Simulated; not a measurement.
Mg₂SO, ordered on the wurtzite lattice (P3m1) with 4 atoms a cell, relaxed with r2SCAN in a PAW code. It is trigonal, P3m1 (No. 156); a = 3.627 Å, c = 5.923 Å in the conventional setting, 16.87 Å³ an atom. Around O lie 4 Mg at 1.95–2.15 Å; around S lie 4 Mg at 2.33–2.45 Å; around Mg lie 1 O at 1.95 Å and 3 S at 2.33 Å; around Mg lie 3 O at 2.15 Å and 1 S at 2.45 Å.

The axes x, y and z are those of this cell:
```xyz
4
Lattice="3.6272 0.0000 0.0000 -1.8136 3.1412 0.0000 0.0000 0.0000 5.9230" Properties=species:S:1:pos:R:3 pbc="T T T"
O     1.8136    1.0471   -0.0008
S     0.0000    2.0941    2.9415
Mg    1.8136    1.0471    3.9694
Mg    0.0000    2.0941    0.4937
```

Unstrained: The PBE gap is direct at Γ: 1.595 eV. The r2SCAN gap is direct at Γ: 2.146 eV. HSE06 gives a direct gap of 2.662 eV at Γ. Meshes: PBE 12×12×4, r2SCAN 12×12×4, HSE06 6×6×4. Strains are changes of length per length. After each strain the atoms were relaxed again with r2SCAN within the symmetry that the strain leaves, so tilts or polar shifts that break it weren't tested; points keep the names that they have in the unstrained zone. These are computed values for a spin-unpolarised cell that may be hypothetical; none is a measurement.

Task: Apply isotropic +4.73 % on every length. How far does the gap move, against the unstrained cell?

Result: PBE: the gap goes from 1.595 to 1.345 eV (-0.250 eV); with r2SCAN the top three valence levels at Γ, grouped 2+1 from the top over 1287 meV, become 2+1 over 1036 meV. r2SCAN: the gap goes from 2.146 to 1.887 eV (-0.259 eV). The r2SCAN energy rises by 71.7 meV an atom.

Task: Estimate what uniaxial +2.56 % along z, other directions held does to the gap.

Result: PBE: the gap goes from 1.595 to 1.329 eV (-0.266 eV). r2SCAN: the gap goes from 2.146 to 1.865 eV (-0.281 eV). HSE06: the gap goes from 2.662 to 2.376 eV (-0.286 eV). The r2SCAN energy rises by 4.9 meV an atom.

The meshes of the hybrids are coarse, so their gaps aren't converged to the digits shown.

The splittings at Γ are without spin-orbit coupling, which regroups them where it is of like size or larger.

Wall times with 4 atoms in the input: PBE single point (2 runs), 6.3 to 8 s each on 4 threads; PBE band structure, 7.5 s on 2 threads; r2SCAN single point (3 runs), 13 to 15 s each on 2 to 4 threads; PBE relaxation, 36 s on 2 threads; r2SCAN relaxation, 40 s on 2 threads; HSE06 single point (2 runs), 68 s to 2 min each on 2 to 4 threads. The processor wasn't recorded. Launch command of the longest: `dft run input.yaml --threads 4 --pin off --max-ram 3686MiB --backend cpu --events-out ev --progress --plain --runs-dir out`. The times give a sense of scale, and aren't a controlled comparison. The program was a development build.
